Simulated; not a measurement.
## Structure relaxation of B4C

Theory: DFT PBE, scalar-relativistic, plane waves, PAW. Cutoff 420 eV, Γ-centred k mesh, Gaussian smearing, no spin polarisation in the final step.

The start puts B4C on the sites of a reported ScAg4 cell (I4/m, No. 87), with C in place of Sc, B in place of Ag, at a guessed volume.

```
CELL_PARAMETERS angstrom
-2.41678 2.41678 1.49573
2.41678 -2.41678 1.49573
2.41678 2.41678 -1.49573
ATOMIC_POSITIONS crystal
B 0.60000 0.20000 0.80000
B 0.80000 0.60000 0.40000
B 0.40000 0.80000 0.20000
B 0.20000 0.40000 0.60000
C 0.00000 0.00000 0.00000
```

Cell and atoms relax at zero pressure; the relaxation can't lower the symmetry of the start. After a coarse first stage the cell is made exact in the group found at 0.06 Å.

The zero of energy is the elements' standard structures at the same level; no fitted shifts are applied.

Q: Which crystal results?

A: It ends in I4/mmm (No. 139). Conventional cell: a = 5.173 Å, c = 2.382 Å. B has 2 C at 1.78 Å and 2 B at 1.87 Å; C has 8 B at 1.78 Å.

Space group I4/mmm (No. 139). a = 5.173 Å, b = 5.173 Å, c = 2.382 Å, α = 90.00°, β = 90.00°, γ = 90.00°
| atom | site | symmetry | x | y | z |
| --- | --- | --- | --- | --- | --- |
| B | 8j | m2m. | 0.2445 | 0.5000 | 0.0000 |
| C | 2a | 4/mmm | 0.0000 | 0.0000 | 0.0000 |

Q: What are its volume, energy, density and gap?

A: The volume per atom is 6.37 Å³, the density is 2.88 g/cm³ and the energy over the elements is 1.56 eV/atom. The gap on the 18×18×18 mesh is 0 eV (a metal).

The final run used a 18×18×18 mesh on its 5-atom cell and 0.10 eV smearing. For metals, differences of a few meV/atom aren't resolved. Symmetry constrained the relaxation, so the result can be a saddle point. The steps took roughly 4 core-minutes in all.

Hardware for the timed run behind this: one thread of Intel Xeon at 2.5 GHz (Skylake/Cascade Lake). The host was shared with other jobs. The program was a development build.
